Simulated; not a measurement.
## Relaxing LiGa

These are results of DFT PBE, scalar-relativistic, plane waves, PAW, not measurements. Cutoff 420 eV, Γ-centred k mesh, Gaussian smearing, no spin polarisation in the final step.

A relaxed cell is given with its space group left out.

```
Li Ga
1.0
     0.00000    2.65822    2.65822
     2.65822    0.00000    2.65822
     2.65822    2.65822    0.00000
Li Ga
1 1
Cartesian
  0.0000 0.0000 0.0000
  2.6582 2.6582 2.6582
```

Formation energies are uncorrected and refer to the elements' standard structures at the same level.

Question: What space group does it have?

Answer: Fm-3m (No. 225). Conventional cell: a = 5.316 Å. Li has 6 Ga at 2.66 Å; around Ga lie 6 Li at 2.66 Å.

Question: What is its formation energy per atom?

Answer: 0.05 eV/atom.

Question: Is it a metal?

Answer: Yes, bands cross the Fermi level on the 18×18×18 mesh.

The final run used a 18×18×18 mesh on its 2-atom cell and 0.10 eV smearing. For metals, differences of a few meV/atom aren't resolved. The cell came from a trial start, so LiGa may not exist in this structure.

Cost: 3 runs of about 0.37 core-minutes in all, on Arm Neoverse V2 (shared hosts).